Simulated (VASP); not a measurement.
# A VASP 6.6.1 single-point calculation on LiBr

INCAR

```
LWAVE = .FALSE.
LREAL = .FALSE.
IBRION = -1
SIGMA = 0.05
NELM = 120
ENCUT = 520
ISMEAR = 1
GGA = PE
LASPH = .TRUE.
PREC = Accurate
LCHARG = .FALSE.
NBANDS = 12
EDIFF = 1E-7
NSW = 0
ISIF = 2
```

KPOINTS

```
KPOINTS created by Atomic Simulation Environment
0
Gamma
8 8 8
0 0 0
```

POSCAR

```
Li Br
 1.0000000000000000
    -0.0547913009000000    2.7395650435999999    2.7395650435999999
     2.7395650435999999   -0.0547913009000000    2.7395650435999999
     2.6847737427000000    2.6847737427000000    0.0000000000000000
 Li  Br
   1   1
Cartesian
  0.0000000000000000  0.0000000000000000  0.0000000000000000
  2.6847737427000000  2.6847737427000000  2.7395650435999999
```

The recommended PBE PAW datasets give the neutral cell 10 valence electrons.

Command

```
mpirun -np 1 vasp_std
```

OSZICAR

```
N       E                     dE             d eps       ncg     rms          rms(c)
DAV:   1     0.405141489494E+02    0.40514E+02   -0.38245E+03  2280   0.752E+02
DAV:   2    -0.404759722141E+01   -0.44562E+02   -0.42685E+02  2832   0.134E+02
DAV:   3    -0.660552251754E+01   -0.25579E+01   -0.25520E+01  3008   0.332E+01
DAV:   4    -0.666615231988E+01   -0.60630E-01   -0.60609E-01  3116   0.512E+00
DAV:   5    -0.666690761837E+01   -0.75530E-03   -0.75527E-03  2980   0.516E-01    0.196E+00
DAV:   6    -0.663471402645E+01    0.32194E-01   -0.61677E-02  2824   0.115E+00    0.120E+00
DAV:   7    -0.663692667728E+01   -0.22127E-02   -0.38938E-02  3252   0.102E+00    0.435E-01
DAV:   8    -0.663923743496E+01   -0.23108E-02   -0.42456E-03  2764   0.412E-01    0.631E-02
DAV:   9    -0.663923029491E+01    0.71401E-05   -0.10711E-04  2752   0.722E-02    0.254E-02
DAV:  10    -0.663925801091E+01   -0.27716E-04   -0.51334E-05  2712   0.460E-02    0.143E-02
DAV:  11    -0.663926103971E+01   -0.30288E-05   -0.53692E-06  2900   0.133E-02    0.404E-03
DAV:  12    -0.663926113268E+01   -0.92974E-07   -0.28493E-07  2768   0.374E-03
   1 F= -.66392611E+01 E0= -.66392774E+01  d E =0.487519E-04
```

Standard output (part)

```
POSCAR found type information on POSCAR LiBr
 POSCAR found :  2 types and       2 ions
 LDA part: xc-table for (Slater+PW92), standard interpolation
 POSCAR, INCAR and KPOINTS ok, starting setup
 WAVECAR not read
 entering main loop
```

From OUTCAR

```
k-points           NKPTS =     95   k-points in BZ     NKDIM =     95   number of bands    NBANDS=     12

   NELECT =      10.0000    total number of electrons

   dimension x,y,z NGX =    30 NGY =   30 NGZ =   28
   dimension x,y,z NGXF=    60 NGYF=   60 NGZF=   56

  energy-cutoff  :      520.00
  volume of cell :       41.11
      direct lattice vectors                 reciprocal lattice vectors
    -0.054791301  2.739565044  2.739565044    -0.178932083  0.178932083  0.182510724
     2.739565044 -0.054791301  2.739565044     0.178932083 -0.178932083  0.182510724
     2.684773743  2.684773743  0.000000000     0.186235433  0.186235433 -0.182510724

 k-points in reciprocal lattice and weights: KPOINTS created by Atomic Simulation Env
   0.00000000  0.00000000  0.00000000       0.002
   0.12500000  0.00000000  0.00000000       0.008
   0.25000000  0.00000000  0.00000000       0.008
   0.37500000  0.00000000  0.00000000       0.008
   0.50000000  0.00000000  0.00000000       0.004
   0.12500000  0.12500000  0.00000000       0.004
   0.25000000  0.12500000  0.00000000       0.008
   0.37500000  0.12500000  0.00000000       0.008
   ...

 E-fermi :   0.5553

 k-point     1 :       0.0000    0.0000    0.0000
  band No.  band energies     occupation
      1     -43.9908      2.00000
      2     -13.0730      2.00000
      3       0.2789      2.00000
      4       0.3962      2.00007
      5       0.5320      1.70321
      6       5.3961      0.00000
      7      10.6031      0.00000
      8      10.9203      0.00000
      9      11.2341      0.00000
     10      12.6564      0.00000
     11      12.6723      0.00000
     12      12.7593      0.00000

 k-point     2 :       0.1250    0.0000    0.0000
  band No.  band energies     occupation
      1     -43.9906      2.00000
      2     -13.0113      2.00000
      3      -0.2648      2.00000
      4       0.3256      2.00000
      5       0.4872      2.06608
      6       5.9232      0.00000
      7      10.0403      0.00000
      8      10.6891      0.00000
      9      10.9525      0.00000
     10      11.7859      0.00000
     11      12.0655      0.00000
     12      13.0963      0.00000

 k-point     3 :       0.2500    0.0000    0.0000
  band No.  band energies     occupation
      1     -43.9902      2.00000
      2     -12.8554      2.00000
      3      -1.3482      2.00000
      4       0.2471      2.00000
      5       0.3847      2.00002
      6       6.4343      0.00000
      7       9.6029      0.00000
      8       9.8137      0.00000
      9      10.0903      0.00000
     10      12.6198      0.00000
     11      13.0513      0.00000
     12      13.5263      0.00000

 k-point     4 :       0.3750    0.0000    0.0000
  band No.  band energies     occupation
      1     -43.9899      2.00000
      2     -12.6880      2.00000
      3      -2.2208      2.00000
      4       0.1776      2.00000
      5       0.2893      2.00000
      6       6.2550      0.00000
      7       8.8034      0.00000
      8       9.0302      0.00000
      9      11.3561      0.00000
     10      13.9875      0.00000
     11      14.3280      0.00000
     12      14.7897      0.00000

 ...

  Total        0.1232998      0.1232998      0.1063120      0.2043007      0.0000000      0.0000000
  in kB        4.8058695      4.8058695      4.1437327      7.9630495      0.0000000      0.0000000
  external PRESSURE =       4.5851573 kB  Pullay stress =       0.0000000 kB

 POSITION                                       TOTAL-FORCE (eV/Angst)
 -----------------------------------------------------------------------------------
      0.00000      0.00000      0.00000         0.000000     -0.000000      0.000000
      2.68477      2.68477      2.73957        -0.000000      0.000000      0.000000
 -----------------------------------------------------------------------------------
    total drift:                               -0.000000     -0.000000      0.000000

  FREE ENERGIE OF THE ION-ELECTRON SYSTEM (eV)
  ---------------------------------------------------
  free  energy   TOTEN  =        -6.6392611327 eV

  energy  without entropy=       -6.6393098846  energy(sigma->0) =       -6.63927738
```

It converged. Results: gap between bands v and c on the k mesh 4.86 eV; least direct gap on the k mesh 4.86 eV; pressure 0.5 GPa. Band v is the last that the valence electrons fill when counted band by band, and c is the next.

On sound settings PBE gives a gap of 4.86 eV on its mesh and a pressure of 0.5 GPa for the intended cell.

The run took about 34 s on one core of a shared host (Intel Xeon Platinum 8488C) and held 0.19 GiB at most.
